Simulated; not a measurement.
Level of theory: DFT, r²SCAN, scalar-relativistic, no spin polarisation; plane waves to 500 eV with PAW datasets, Γ-centred 10×10×10 mesh, 0.05 eV Gaussian smearing. The datasets are the program's generated set soft_2.

A crystal of composition CuX, relaxed at this level of theory, gives this pattern between 10° and 80°.

Cu Kα1 powder pattern (kinematic, no thermal factors).
```tsv
2θ (°)	relative intensity
28.69	100
47.74	71
56.65	42
69.81	11
77.16	16
```

Problem. Which lattice and cell does the pattern come from?

Solution. Cubic, space group F-43m (No. 216), a = 5.385 Å, b = 5.385 Å, c = 5.385 Å, α = 90.00°, β = 90.00°, γ = 90.00°. The line positions fix the lattice at most, not the space group, and lines under 1 % of the strongest aren't listed; this is the group of the computed cell.

A compound CuX has these computed properties.

```yaml
Band_gap: zero (metallic)
Density_of_states_at_the_Fermi_level: 0.64 states/(eV·atom)
Bader_charges: Cu 0.19; X -0.19 e
Bulk_modulus_Birch–Murnaghan: 84 GPa
Pressure_derivative_B0′: 4.7
```

Sites: Cu on 4a, X on 4d.

Problem. Which element is X?
A. As
B. Ge
C. Ga
D. Se

Solution. A. X is As, so the compound is CuAs.

The start was a prototype's sites filled with these elements, not a measured cell.

Timing: 6 of the runs behind this (r2SCAN single point; inputs of 2 atoms) took 2.8 to 20 s of wall time each (median 3.1 s), on 2 threads of Intel Xeon Platinum 8488C (Sapphire Rapids). Launch command: `dft run input.yaml --threads 2 --pin off --max-ram 2662MiB --backend cpu --events-out ev --progress --plain --runs-dir out`. The hosts were shared with other jobs. The program was a development build.
